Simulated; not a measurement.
# ZrSeS: gaps at several levels of theory

An exercise on one series of results from a longer session: the logs are not shown, and one member is left open.

Program: an electronic-structure code. Level of theory: DFT PBE+D3(BJ), scalar-relativistic, plane waves, PAW. These are calculated values, not measurements.

That is the level of the relaxation; later steps name their own.

## The starting structure

The structure is triclinic, space group P1 (No. 1). Conventional cell: a = 6.124 Å, b = 6.482 Å, c = 9.901 Å, α = 109.11°, β = 90.00°, γ = 90.00°. Zr (site symmetry 1) has 4 S at 2.61 Å and 2 Se at 2.61 Å as nearest neighbours. Zr (site symmetry 1) is surrounded by 2 S at 2.61 Å and 4 Se at 2.61 Å. Zr (site symmetry 1) has 4 Se at 2.61 Å and 2 S at 2.61 Å as nearest neighbours. Zr (site symmetry 1) has 2 Se at 2.61 Å and 4 S at 2.61 Å as nearest neighbours. Zr (site symmetry 1) is surrounded by 3 S at 2.61 Å and 3 Se at 2.61 Å. Se (site symmetry 1) is surrounded by 3 Zr at 2.61 Å. Only part of the 15 independent sites is listed.

Coordinates:

```cif
data_structure
_symmetry_space_group_name_H-M 'P 1'
_symmetry_Int_Tables_number 1
_cell_length_a 6.1244
_cell_length_b 6.4818
_cell_length_c 9.9012
_cell_angle_alpha 109.107
_cell_angle_beta 90.000
_cell_angle_gamma 90.000
_cell_volume 371.40
loop_
_atom_site_label
_atom_site_type_symbol
_atom_site_fract_x
_atom_site_fract_y
_atom_site_fract_z
_atom_site_occupancy
Zr1 Zr 0.00000 0.40000 0.80000 1
Zr2 Zr 0.00000 0.20000 0.40000 1
Zr3 Zr 0.00000 0.80000 0.60000 1
Zr4 Zr 0.00000 0.00000 0.00000 1
Zr5 Zr 0.00000 0.60000 0.20000 1
Se1 Se 0.76209 0.46667 0.60000 1
Se2 Se 0.76209 0.26667 0.20000 1
Se3 Se 0.76209 0.86667 0.40000 1
S1 S 0.76209 0.06667 0.80000 1
S2 S 0.76209 0.66667 0.00000 1
Se4 Se 0.23791 0.73333 0.80000 1
Se5 Se 0.23791 0.53333 0.40000 1
S3 S 0.23791 0.13333 0.60000 1
S4 S 0.23791 0.33333 0.00000 1
S5 S 0.23791 0.93333 0.20000 1
```

Set-up of the first run:

(A quick probe on a coarse mesh, which set the mesh and smearing, is not shown.)

File input.yaml:

```yaml
crystal:
  lattice:
    - [0.0, 0.0, 6.12438694]
    - [0.0, 6.4818344, 0.0]
    - [-9.35572209, -3.2409172, 0.0]
  atoms:
    - { symbol: Zr, position: [0.0, 0.4, 0.8] }
    - { symbol: Zr, position: [0.0, 0.2, 0.4] }
    - { symbol: Zr, position: [0.0, 0.8, 0.6] }
    - { symbol: Zr, position: [0.0, 0.0, 0.0] }
    - { symbol: Zr, position: [0.0, 0.6, 0.2] }
    - { symbol: Se, position: [0.76209003, 0.46666666, 0.6] }
    - { symbol: Se, position: [0.76209003, 0.26666666, 0.2] }
    - { symbol: Se, position: [0.76209003, 0.86666666, 0.4] }
    - { symbol: S, position: [0.76209003, 0.06666666, 0.8] }
    - { symbol: S, position: [0.76209003, 0.66666666, 1.0] }
    - { symbol: Se, position: [0.23790997, 0.73333334, 0.8] }
    - { symbol: Se, position: [0.23790997, 0.53333334, 0.4] }
    - { symbol: S, position: [0.23790997, 0.13333334, 0.6] }
    - { symbol: S, position: [0.23790997, 0.33333334, 0.0] }
    - { symbol: S, position: [0.23790997, 0.93333334, 0.2] }
basis:
  ecutwfc: 420
kpoints:
  mp_grid: { grid: [4, 4, 4] }
hamiltonian:
  xc: pbe
  dispersion: d3bj
scf:
  occupations: { method: gaussian, width: 0.1 }
output:
  forces: true
  stress: true
  eigenvalues: true
relax:
  adjacent_minimum: "off"
  f_tol: 0.05
  max_steps: 80
  cell: { stress_tol: 0.5 }
```

Started as:

```
dft run input.yaml --threads 4 --pin off --max-ram 10240MiB --backend cpu --events-out ev --progress --plain --runs-dir out
```

Steps of the session up to this table: Rough relaxation on the coarse mesh; The relaxation; Band edges over the whole zone; Levels with PBE+D3(BJ); Levels with PBE+D3(BJ) on the hybrid's mesh; Levels with HSE06; The run at PBE+D3(BJ), spin-orbit coupling; Levels with r2SCAN.

One table of the session follows, with a row left open; its other results are not shown here.

```
                          level  gap (eV)  least direct gap (eV)
                     PBE+D3(BJ)      0.31                   0.70
PBE+D3(BJ) on the hybrid's mesh      0.29                   0.69
                          HSE06         ?                      ?
PBE+D3(BJ), spin-orbit coupling      0.25                   0.69
                         r2SCAN      0.60                   0.98
```

**Question.** Estimate the row for HSE06.

As computed: gap (eV): 0.98; least direct gap (eV): 1.36. In the column «gap (eV)» it is the highest.

Gaps are by band count over the mesh and the named points; a gap of 0 means that the bands overlap or touch.

Timing: 9 timed runs behind this (inputs of 15 atoms) took 5.2 s to 17 min of wall time each (median 2.6 min), on 4 threads of Arm Neoverse V2. For example: PBE+D3(BJ) single point, 28 s; PBE+D3(BJ) cell relaxation (2 runs), 3.9 to 6.5 min each. Each time covers all that its run computed. The hosts were shared, and the program was a development build.
